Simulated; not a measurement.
An input:

```yaml
crystal:
  lattice:
    - [3.282187217, 0.0, 0.0]
    - [-1.6410936085, 2.8424575099, 0.0]
    - [0.0, 0.0, 10.7196234508]
  atoms:
    - { symbol: Sc, position: [0.0, 0.0, 0.0] }
    - { symbol: Sc, position: [0.0, 0.0, 0.5] }
    - { symbol: Sc, position: [0.3333333333, 0.6666666667, 0.25] }
    - { symbol: Sc, position: [0.6666666667, 0.3333333333, 0.75] }
hamiltonian:
  xc: pbesol
  pseudopotentials:
    kind: paw
    paw:
      Sc: "pseudopotentials/Sc.paw"
basis:
  ecutwfc: 420
  fft_grid_basis: typed
kpoints:
  mp_grid: { grid: [11, 11, 3], shift: [0, 0, 0] }
magnetization:
  spin_polarized: false
scf:
  occupations: { method: fermi_dirac, width: 0.1 }
relax:
  max_steps: 60
  f_tol: 0.01
  cell: {}
```

Output

```
Warning: the record states the generating functional pbe (its physics header spells it `PBE`), which answers neither for hamiltonian.xc's functional nor for the pbesol family's — results may be inconsistent (PPs are generated against a specific XC)
Engine: dft, aarch64-unknown-linux-gnu
Pseudopotentials: kind: paw
Pseudopotential: Sc, paw, valence charge 11, recommended cutoff 420 eV (normal) 
Functional definition: PBEsol
  exchange = pbesol_x
  correlation = pbesol_c
Crystal: 4 atoms, lattice volume = 100.008 Å³
Basis set: ecut = 420 eV, 1979 PW (Γ), exchange–correlation on 48×48×144 points (8 copies of the dense FFT grid, shifted against one another)
Bands: 27, of which v1, the nominal top of the filled ones, is band 22 counted from 1 (21 counted from 0)
Symmetry: 24 space group operations
Space group: P63/mmc (ITA 194), of the structure as read, at distance tolerance 4.6e-5 Å
k-points: 32 of 363
Non-local potential: Sc, projectors of the file, l = 0: 3, l = 1: 2, l = 2: 3, l = 3: 1
PAW form: soft (Blöchl's): semilocal exchange-correlation on the pseudo side does not see the compensation charge
PAW frozen core: Sc, regenerated for the run's functional, and the local potential with it (the file was generated under x = pbe(κ = 0.804, μ = 0.2195149727645171), c = pbe(β = 0.06672455060314922))
PAW one-centre angular grid: Sc, 590 points (default); XC on 64 Gauss nodes
Initial density: superposition of atomic densities (neutral atoms: chi_scale 0, normalization atom), corrected by the library's trained network
Initial wavefunctions: pseudopotential atomic-orbital guess
Functional: x = pbesol(κ = 0.804, μ = 0.12345679012345678), c = pbesol(β = 0.046)
SCF iter   1: F=—  HF=-8445.461280 eV  |F-HF|=—  |Δ(HF+E_count)|=         —  Δρ=3.67e-3  dr2=1.20e-2  ethr=1.77e-3  ⟨swp⟩=3.9  Hψ=7062  notcnv=0
automatic band count: the SCF goes on with 32 bands, as 27 were too few: the levels above may hold too much charge
SCF iter   2: F=—  HF=-8445.457378 eV  |F-HF|=—  |Δ(HF+E_count)|=   3.90e-3  Δρ=1.61e-3  dr2=2.42e-3  ethr=2.74e-5  ⟨swp⟩=2.8  Hψ=1870  notcnv=0
SCF iter   3: F=—  HF=-8445.456761 eV  |F-HF|=—  |Δ(HF+E_count)|=   6.17e-4  Δρ=2.54e-4  dr2=4.40e-5  ethr=5.51e-6  ⟨swp⟩=3.0  Hψ=1981  notcnv=0
SCF iter   4: F=—  HF=-8445.456737 eV  |F-HF|=—  |Δ(HF+E_count)|=   2.37e-5  Δρ=3.53e-5  dr2=1.38e-6  ethr=1.00e-7  ⟨swp⟩=2.0  Hψ=1212  notcnv=0
iter 5 did not close the SCF: its close was put off for the readings that it lacked (scf_convergence_deferred on its scf_iter line)
SCF iter   5: F=-8445.456737 eV  HF=-8445.456737 eV  |F-HF|=4.98e-8  |Δ(HF+E_count)|=   1.11e-7  Δρ=8.62e-6  dr2=9.40e-8  ethr=3.13e-9  ⟨swp⟩=2.1  Hψ=1156  notcnv=0
SCF iter   6: F=-8445.456737 eV  HF=-8445.456737 eV  |F-HF|=1.19e-9  |Δ(HF+E_count)|=   9.44e-9  Δρ=2.24e-6  dr2=4.30e-9  ethr=2.14e-10  ⟨swp⟩=2.0  Hψ=2925  notcnv=0
SCF 1 converged in 6 iterations: F = -8445.456737 eV  dr2 = 4.30e-9
...
SCF iter   5: F=-8445.510023 eV  HF=-8445.510023 eV  |F-HF|=0.00e0  |Δ(HF+E_count)|=  1.82e-11  Δρ=3.14e-8  dr2=1.12e-12  ethr=1.00e-12  ⟨swp⟩=1.0  Hψ=1024  notcnv=0
iter 6 did not close the SCF: its close was put off for the readings that it lacked (scf_convergence_deferred on its scf_iter line)
SCF iter   6: F=-8445.510023 eV  HF=-8445.510023 eV  |F-HF|=1.82e-12  |Δ(HF+E_count)|=  1.82e-12  Δρ=6.55e-9  dr2=5.43e-14  ethr=1.00e-12  ⟨swp⟩=1.0  Hψ=1024  notcnv=0
iter 7 did not close the SCF: its close was put off for the readings that it lacked (scf_convergence_deferred on its scf_iter line)
SCF iter   7: F=-8445.510023 eV  HF=-8445.510023 eV  |F-HF|=0.00e0  |Δ(HF+E_count)|=  1.82e-12  Δρ=1.38e-9  dr2=1.83e-15  ethr=1.00e-12  ⟨swp⟩=1.0  Hψ=1024  notcnv=0
SCF iter   8: F=-8445.510023 eV  HF=-8445.510023 eV  |F-HF|=0.00e0  |Δ(HF+E_count)|=    0.00e0  Δρ=1.97e-10  dr2=2.98e-17  ethr=1.00e-12  ⟨swp⟩=1.0  Hψ=2176  notcnv=0
SCF 5 converged in 8 iterations: F = -8445.510023 eV  dr2 = 2.98e-17
relax step   5: F+E_penalty+E_count = -8445.51002273 eV  Δ(F+E_penalty+E_count) = +3.960e-4 eV  max|allowed force component| = 2.220e-16 eV/Å  Δτ_max = 0.0000 Å  P = -0.002 GPa  Ω = 94.732 Å³  stress off target by 2.55e-2 GPa  SCF on the basis re-selected at this cell (its energy is not comparable with the rows above)  (8 SCF iters)
basis re-selected at this cell: Δ(F+E_penalty+E_count) = +3.960e-4 eV, ΔP = +0.001 GPa vs the last step (what re-selecting the basis moved, of the pressure what is left beyond the Pulay correction that the steps carried, after the strain that the cell walked since its last selection, with what the two solves' SCF thresholds leave and, on support functions, any second-order correction that the steps lacked; it is no measure of the basis error at this ecutwfc). This SCF's stress stands 2.55e-2 GPa from its target on what of the cell is left free (relax.cell.stress_tol is 5.00e-2 GPa) and its largest allowed force component is 2.22e-16 eV/Å (relax.f_tol is 1.00e-2 eV/Å): within both
SCF converged after 8 iterations
Free energy (F): -8445.510023 eV
Harris-Foulkes:  -8445.510023 eV  (|F-HF|=0.00e0)
Internal energy: -8445.270600 eV  (E = F + TS)
E sigma→0 (E₀):  -8445.390312 eV
Entropy (-TS):   -0.239422 eV (-59.856 meV/atom)
Fermi energy:    9.644242 eV
--- Per-component energies (eV) ---
  E_band       = -650.615348
  E_kinetic    = 1042.781849
  E_local      = -3308.547656  (includes V_loc(G=0)·N_el)
  E_nonlocal   = 338.415130
  E_hartree    = 1127.066877
  E_xc         = -412.490420
  E_vxc        = -513.044659  (∫ρ·V_xc dr)
  E_paw        = -3728.550278  (= ΣΔE_a)
  E_vpaw       = -464.353805  (= ΣTr[D̂ρ^β])
  E_aug_tail   = 0.000039  (compensation charges beyond the density's cutoff)
  E_ewald      = -3504.462241
  E_core_change = 0.516100  (= ΣΔE_core)
  E_smearing   = -0.239422  (= −TS)
  E_closure    = 0.000000  (closes the sum)
  Σ components = -8445.510023   (vs F -8445.510023, Δ=0.00e0)
--- Forces (eV/Å), atoms counted from 1 ---
  atom   1  Sc    -0.00000000     0.00000000     0.00000000
  atom   2  Sc     0.00000000     0.00000000     0.00000000
  atom   3  Sc     0.00000000     0.00000000    -0.00000000
  atom   4  Sc    -0.00000000    -0.00000000     0.00000000
  max |Σ_I F_I| component: 8.41e-30 eV/Å
--- Stress (GPa, compression-positive) ---
        0.009249       0.000000      -0.000000
       -0.000000       0.009249       0.000000
       -0.000000       0.000000      -0.025508
  P = ⅓ Tr σ = -0.0023 GPa (-0.023 kbar)
--- Relaxed structure (4 steps of the walk, 4 accepted, 1 SCFs on fresh bases) ---
  F+E_penalty+E_count = -8445.51002273 eV   max|allowed force component| = 2.220e-16 eV/Å   (the final SCF, on the basis selected at the relaxed cell)
  cell:  # Å, volume = 94.7321 Å³
    - [3.24733093777521, 7.263126521991982e-34, -4.5394540762449886e-35]
    - [-1.623665468887605, 2.8122710866084764, -9.524120609900451e-35]
    - [-1.4825857013120225e-34, -4.447757103936067e-34, 10.373218091697652]
  atoms:
    - { symbol: Sc, position: [1.3329252382063943e-33, 3.1566441063298556e-34, 1.8714995303810324e-37] }
    - { symbol: Sc, position: [1.436025679581636e-33, 2.260291280161289e-34, 0.49999999999999994] }
    - { symbol: Sc, position: [0.33333333333333326, 0.6666666666666666, 0.24999999999999997] }
    - { symbol: Sc, position: [0.6666666666666667, 0.33333333333333326, 0.7499999999999999] }
```

The PBEsol relaxation behind this (4 atoms in its input) took 11 s of wall time on 2 threads (processor not recorded). The program was a development build.
